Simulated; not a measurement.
A relaxed cell of Zn₅S₃O₂ is given with its symmetry left out. The cell was found from a structure generator's guess, not taken from experiment.

All numbers below come from DFT PBE, scalar-relativistic, plane waves, PAW. Cutoff 420 eV, Γ-centred mesh, Gaussian smearing, no spin polarisation.

```yaml
crystal:
  lattice:
    - [-1.73228, 1.73228, 12.63215]
    - [1.73228, -1.73228, 12.63215]
    - [1.73228, 1.73228, -12.63215]
  atoms:
    - { symbol: Zn, position: [0.66663, 0.66663, 0.00000] }
    - { symbol: Zn, position: [0.33337, 0.33337, 0.00000] }
    - { symbol: Zn, position: [0.90774, 0.90774, 0.00000] }
    - { symbol: Zn, position: [0.50000, 0.50000, 0.00000] }
    - { symbol: Zn, position: [0.09226, 0.09226, 0.00000] }
    - { symbol: S, position: [0.81508, 0.81508, 0.00000] }
    - { symbol: S, position: [0.00000, 0.00000, 0.00000] }
    - { symbol: S, position: [0.18492, 0.18492, 0.00000] }
    - { symbol: O, position: [0.41285, 0.41285, 0.00000] }
    - { symbol: O, position: [0.58715, 0.58715, 0.00000] }
```

Formation energies are uncorrected and refer to the elements' standard structures at the same level (O₂ as a molecule).

**Question.** Find its symmetry and describe it.

**Answer.** I4/mmm (No. 139), with S and O ordered on rock salt sites. Conventional cell: a = 3.465 Å, c = 25.264 Å. Zn on a site of symmetry 4mm has 1 O at 2.01 Å and 4 S at 2.49 Å; Zn on a second site of symmetry 4mm has 2 S at 2.33–2.34 Å and 4 O at 2.45 Å; S on a site of symmetry 4mm has 1 Zn at 2.34 Å and 4 Zn at 2.49 Å; O has 1 Zn at 2.01 Å, 1 Zn at 2.20 Å and 4 Zn at 2.45 Å; 2 more sites not described.

**Question.** What is its formation energy per atom?

**Answer.** −0.69 eV/atom. It lies below the elements, which doesn't yet make it stable against other compounds or structures.

**Question.** Is it a metal?

**Answer.** There is no gap on the 16×16×16 mesh, but valence and conduction bands overlap by only 0.11 eV, so at this level it is a semimetal.

The last run used a 16×16×16 mesh for its 10-atom cell and Gaussian smearing of 0.10 eV. Weakly bound directions are ill-defined at this level, which has no dispersion term. The zero gap may come from the functional, which often closes small gaps. The reference form of S is held partly by dispersion forces, which this level lacks. A later test with randomly moved atoms led to a structure 295 meV/atom lower, so this end is a saddle point or a shallow minimum.

Wall-clock times with 10 atoms in the input, where recorded: PBE single point (2 runs), 1.8 to 10 s each; PBE cell relaxation (2 runs), 20 to 61 s each. They ran on 4 threads of AMD EPYC 9B45 (Zen 5). Launch command: `dft run input.yaml --threads 4 --pin off --max-ram 8192MiB --backend cpu --events-out ev --progress --plain --runs-dir out`. Each time covers all that its run computed. The hosts were shared with other jobs. The program was a development build.
